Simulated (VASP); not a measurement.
A run of VASP 6.6.1:

Contents of INCAR:

```
SYSTEM = IrO2
  PREC = Accurate
  ENCUT = 520
  EDIFF = 1E-6
  ISMEAR = 0
  SIGMA = 0.05
  LREAL = .FALSE.
  LASPH = .TRUE.
  NELM = 80
  ALGO = Fast
  ISIF = 2
  LWAVE = .FALSE.
  LCHARG = .FALSE.
  ISPIN = 2
  MAGMOM = 0.6 -0.6 0 0 0 0
  LORBIT = 11
  LMAXMIX = 4
  LDAU = .TRUE.
  LDAUTYPE = 2
  LDAUL = 2 -1
  LDAUU = 6 0
  LDAUJ = 0 0
  LDAUPRINT = 1
  GGA = CA
```

File KPOINTS:

```
regular mesh
0
G
  4 6 7
  0 0 0
```

File POSCAR:

```
IrO2
1.0
    0.0000000000      1.7177758000      8.9953767200
   -2.9752749400      0.0000000000      0.0000000000
    0.0000000000     -1.7177757900      4.4976883600
Ir O
2 4
Direct
    0.0000000000      0.0000000000      0.0000000000
    0.5000000000      0.5000000000      0.0000000000
    0.2520000000      0.0000000000      0.2520000000
    0.7520000000      0.5000000000      0.2520000000
    0.7480000000      0.0000000000      0.7480000000
    0.2480000000      0.5000000000      0.7480000000
```

Potentials or basis: VASP PAW LDA potentials, release 64 (Ir, O).

The run is started by

```bash
$ cat potpaw_LDA.64/Ir/POTCAR potpaw_LDA.64/O/POTCAR > POTCAR
$ mpirun -np 1 vasp_std > vasp.out
```

Hardware: 1 thread of AMD EPYC 9R45 96-Core Processor (Zen 5) (shared host).

Problem. How long does it take, and how much memory?

Solution. It took 8.7 min on 1 thread of AMD EPYC 9R45 96-Core Processor (Zen 5), on a shared host, peak memory 0.29 GiB. Counts: scf iterations 36, k points 60.
